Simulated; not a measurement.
# ZrH2: what a guessed cell relaxes into

Where does this trial cell of ZrH2 go when cell and atoms are let free?

Program: an electronic-structure code. Level of theory: DFT PBE, scalar-relativistic, plane waves, PAW. These are calculated values, not measurements.

### 1 The system as given

It takes space group Pmmm (No. 47, orthorhombic). The conventional cell has a = 3.506 Å, b = 4.455 Å, c = 14.000 Å, α = 90.00°, β = 90.00°, γ = 90.00°. Zr (site symmetry mmm) is surrounded by 4 H at 2.08 Å. H (site symmetry m2m) is surrounded by 2 Zr at 2.08 Å.

Coordinates:

```
Zr H
1.0
     3.50600    0.00000    0.00000
     0.00000    4.45500    0.00000
     0.00000    0.00000   14.00000
Zr H
1 2
Cartesian
  0.0000 0.0000 7.0000
  1.7530 1.1138 7.0000
  1.7530 3.3413 7.0000
```

Recipe of the guess: thin slice cut from a crystal along (100). Its size is a rough estimate.

Only a and b are periodic; c spans vacuum, so the box's volume, pressure and space group aren't properties of the sheet.

### 2 Probe: one point on a coarse mesh

File input.yaml:

```yaml
crystal:
  lattice:
    - [3.506, 0.0, 0.0]
    - [0.0, 4.455, 0.0]
    - [0.0, 0.0, 14.0]
  atoms:
    - { symbol: Zr, position: [0.0, 0.0, 0.5] }
    - { symbol: H, position: [0.5, 0.25, 0.5] }
    - { symbol: H, position: [0.5, 0.75, 0.5] }
  periodic: [true, true, false]
basis:
  ecutwfc: 420
kpoints:
  mp_grid: { grid: [6, 4, 1] }
hamiltonian:
  xc: pbe
scf:
  occupations: { method: gaussian, width: 0.1 }
  lower_state_search: "off"
output:
  forces: true
  stress: true
  eigenvalues: true
```

Started as:

```
> dft run input.yaml --threads 1 --pin off --max-ram 2048MiB --backend cpu --events-out ev --progress --plain --runs-dir out
```

Log (excerpt; [...] marks lines left out):

```text
Warning: crystal.periodic: the lattice vector that does not repeat stood 0.000° off the slab's normal, 14.000 Å along it as the deck builds it. The run solves the slab on a vector along the normal, 23.800 Å long, with every atom where it was (on the deck's vector they left 14.00 Å outside [...]
Warning: RAYON_NUM_THREADS=1 ignored (pool sized by the plan → 1); use --threads N
[...]
Pseudopotentials: kind: paw
Pseudopotential: Zr, paw, valence charge 12, recommended cutoff 420 eV (normal), Zr.paw
Pseudopotential: H, paw, valence charge 1, recommended cutoff 420 eV (normal), H.paw
Functional definition: PBE
[...]
Crystal: 3 atoms, lattice volume = 371.738 Å³
Basis set: ecut = 420 eV, 7243 PW (Γ), exchange–correlation on 48×60×320 points (8 copies of the dense FFT grid, shifted against one another)
[...]
SCF iter   9: F=-4212.680464 eV  HF=-4212.680464 eV  |F-HF|=7.08e-8  |Δ(HF+E_count)|=   1.11e-6  Δρ=3.41e-6  dr2=6.98e-8  ethr=7.14e-10  ⟨swp⟩=7.1  Hψ=862  notcnv=0
[...]
SCF converged after 9 iterations
Free energy (F): -4212.680464 eV
[...]
E sigma→0 (E₀):  -4212.664282 eV
Entropy (-TS):   -0.032365 eV (-10.788 meV/atom)
Fermi energy:    -3.395131 eV
[...]
--- Forces (eV/Å), atoms counted from 1 ---
  atom   1  Zr     0.00000000    -0.00000000     0.00000000
  atom   2  H      0.00000000    -0.26974423     0.00000000
  atom   3  H     -0.00000000     0.26974423    -0.00000000
[...]
--- 2D stress c σ (N/m, compression-positive) ---
       -6.496134      -0.000000       0.000000
       -0.000000      -1.113823       0.000000
        0.000000       0.000000       0.000000
  P = ½ c Tr σ = -3.8050 N/m
--- Band table (eV; the first three rows and the last of 12) ---
  k-point 0: bands = ["-53.4572", "-31.6377", "-31.6013", "-30.9735", "-9.5424", "-4.1359", "-4.0739", "-3.5779", "-2.7757", "-2.6249", "-1.8638"]
[...]
```

Wall time 4.7 s (1 thread of Intel Xeon Platinum 8259CL at 2.50GHz (Skylake/Cascade Lake), shared host); peak memory 0.53 GiB.

The probe gives largest force 0.27 eV/Å, gap on this mesh none (metal). A guess like this is first relaxed loosely on the coarse mesh.

(Continued in part 2 of 3.)
